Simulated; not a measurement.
All numbers below come from DFT PBE, scalar-relativistic, plane waves, PAW. All cells share a 420 eV cutoff and Γ-centred k meshes spaced about 0.3 Å⁻¹ or finer (0.25 for metals, 2π included). Collinear spin where magnetic atoms keep a moment.

Relaxed structures of MnB₄W, with energies over the first row. Coordination counts B atoms around Mn and W (those within 1.25 times the shortest such distance or 1.15 times the sum of covalent radii).

```csv
#,form,sites,V (Å³/atom),coordination,ΔE (meV/atom),moments
1,P-6m2,"Mn 1a; B 2g, 2i; W 1f",8.8,"Mn 8, W 8",0,ferromagnetic moments up to 0.2 μB
2,P6/mmm,Mn 1a; B 4h; W 1b,8.2,"Mn 12, W 12",94,ferromagnetic moments up to 2.0 μB
```

A further structure, relaxed alike (ferromagnetic moments up to 2.2 μB):

```cif
data_structure
_symmetry_space_group_name_H-M 'P 1'
_symmetry_Int_Tables_number 1
_cell_length_a 3.0379
_cell_length_b 3.0994
_cell_length_c 5.3193
_cell_angle_alpha 90.000
_cell_angle_beta 90.000
_cell_angle_gamma 90.000
_cell_volume 50.09
loop_
_atom_site_label
_atom_site_type_symbol
_atom_site_fract_x
_atom_site_fract_y
_atom_site_fract_z
_atom_site_occupancy
Mn1 Mn 0.00000 0.00000 0.00000 1
B1 B 0.00000 0.50000 0.67464 1
B2 B 0.50000 0.50000 0.83964 1
B3 B 0.00000 0.50000 0.32536 1
B4 B 0.50000 0.50000 0.16036 1
W1 W 0.50000 0.00000 0.50000 1
```

Question: Place it among the others.

Answer: It is the highest, 140 meV/atom above row 1, with space group Pmmm (No. 47) and 8.3 Å³/atom. Counting B atoms around Mn and W, this cell has Mn 12, W 12 and row 1 has Mn 8, W 8. This cell and row 1 both hold B–B nets. Mn has 12 B at 2.32–2.33 Å, 4 Mn at 3.04–3.10 Å and 4 W at 3.06 Å; B on its first site is surrounded by 3 B at 1.75–1.86 Å, 2 Mn at 2.32 Å and 4 W at 2.36 Å; B on its second site is surrounded by 3 B at 1.71–1.75 Å, 4 Mn at 2.33 Å and 2 W at 2.38 Å; W is surrounded by 12 B at 2.36–2.38 Å, 4 W at 3.04–3.10 Å and 4 Mn at 3.06 Å.

Spin–orbit coupling, which can matter for W, is left out. Another magnetic order may lie lower. Cells relaxed within their symmetry can be saddle points.

Timing: 3 of the runs behind this (PBE cell relaxation; inputs of 6 atoms) took 63 to 77 s of wall time each, on one thread of Intel Xeon 6975P-C (Granite Rapids). Launch command: `dft run input.yaml --threads 1 --pin off --max-ram 2560MiB --backend cpu --events-out ev --progress --plain --runs-dir out`. The hosts were shared, and the program was a development build.
